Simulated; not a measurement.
# BaGa2S2 polymorphs, one row open

Computed with DFT PBE, scalar-relativistic, plane waves, PAW. Settings: cutoff 420 eV, Γ-centred meshes spaced at most about 0.3 Å⁻¹, and about 0.25 Å⁻¹ or finer for metals (2π included), Gaussian smearing. No spin polarisation.

All energies are static (0 K, no zero-point motion). Rows are sorted by volume; energies count from the lowest form computed. Coordination counts S atoms around Ba and Ga (those within 1.25 times the shortest such distance or 1.15 times the sum of covalent radii; a plus sign parts nearer from farther groups; the shortest distance is added where it is long for a bond).

| row | form | source | atoms | coordination | V (Å³/atom) | gap on mesh (eV) | ΔE (meV/atom) |
| --- | --- | --- | --- | --- | --- | --- | --- |
| 1 | P-3m1 | invented | 5 | Ba 6, Ga 1+3 | 27.3 | 0.76 | ? |
| 2 | Cm | invented | 5 | Ba 6, Ga 2 | 27.4 | 0.44 | 0 |
| 3 | C2/m | invented | 5 | Ba 4, Ga 2 | 28.4 | 0 | 98 |
| 4 | Cmmm | invented | 5 | Ba 4, Ga 2 | 28.8 | 0 | 108 |
| 5 | P6_3/mmc | invented | 10 | Ba 6, Ga 3 from 2.8 Å | 32.3 | 1.36 | 186 |

The cell of row 1:

Space group P-3m1 (No. 164). a = 4.986 Å, b = 4.986 Å, c = 6.338 Å, α = 90.00°, β = 90.00°, γ = 120.00°
```tsv
atom	site	symmetry	x	y	z
Ba	1a	-3m.	0.0000	0.0000	0.0000
Ga	2d	3m.	0.3333	0.6667	0.3351
S	2d	3m.	0.3333	0.6667	0.7202
```

**Question.** How far above the lowest form does the open row lie?

**Answer.** 222 meV/atom, which puts it above row 5, the highest in the table. Counting S atoms around Ba and Ga, row 1 has Ba 6, Ga 1+3 and the lowest form (row 2) has Ba 6, Ga 2.

An observed structure of this formula, if there is one, may be missing.

Weakly bound directions are ill-defined at this level, which has no dispersion term (P6_3/mmc), and this can change margins and order among such cells. Kohn–Sham gaps at this level usually fall short of measured ones. A magnetic state wasn't ruled out in cells without spin, among them C2/m, Cmmm. Cells relaxed within their symmetry can be saddle points. Some candidate types were left out of the draw beforehand, so a known form may be missing.
